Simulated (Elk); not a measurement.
# Turning relativity up and down in Os (bcc type)

```
Os
1.0
    -1.52835    1.52835    1.52835
     1.52835   -1.52835    1.52835
     1.52835    1.52835   -1.52835
Os
1
Cartesian
  0.0000 0.0000 0.0000
```

This is a prototype cell at a chosen volume, and whether it is the ground state is a separate question.

Level of theory: DFT with PBE, with spin–orbit coupling, in Elk 11.2.3 (with local patches); a Γ-centred 18×18×18 k mesh, Fermi–Dirac smearing of 0.082 eV, R·Kmax = 7.5, lmax = 8, sphere radii Os 2.38 bohr, no spin polarisation. all-electron APW+lo with Dirac cores.

Elk adds spin–orbit coupling in a second variation, which leaves splittings of heavy p states low (gaps of thallium halides came out 0.2 eV above those of Dirac's equation). Elk's basis wasn't converged run by run.

The speed of light is multiplied by the factor in the first column at a fixed cell: 100 is the non-relativistic limit, and factors under 1 make relativity stronger than in nature. Core levels are depths below the Fermi level (valence top where gapped); d and s states are counted within 12 eV under the Fermi level.

| c/c0 | N(EF), interpolated DOS (states/eV/atom) | Os 4s (eV) | Os 4p splitting (eV) | centre of filled d (eV) | filled s in the sphere (e) | sphere electrons − Z, Os |
| --- | --- | --- | --- | --- | --- | --- |
| 0.8 | 1.02 | 709.9 | 144.72 | -3.69 | 0.51 | -2.089 |
| 1 | 1.20 | 626.0 | 78.45 | -3.54 | 0.41 | -2.059 |
| 2 | 1.46 | 543.4 | 16.26 | -3.34 | 0.31 | ? |
| 100 | 1.51 | 521.0 | 0.01 | -3.28 | 0.28 | -1.951 |

(1) Fill in "sphere electrons − Z, Os" for the row "2".

Results:

(1) -1.984.

Run times: 4 timed runs behind this needed 4.6 to 6.9 min of wall time each, on one thread of Intel Xeon Platinum 8488C (Sapphire Rapids). Launch command: `OMP_NUM_THREADS=1 elk`. The hosts were shared with other jobs, which can slow a run.
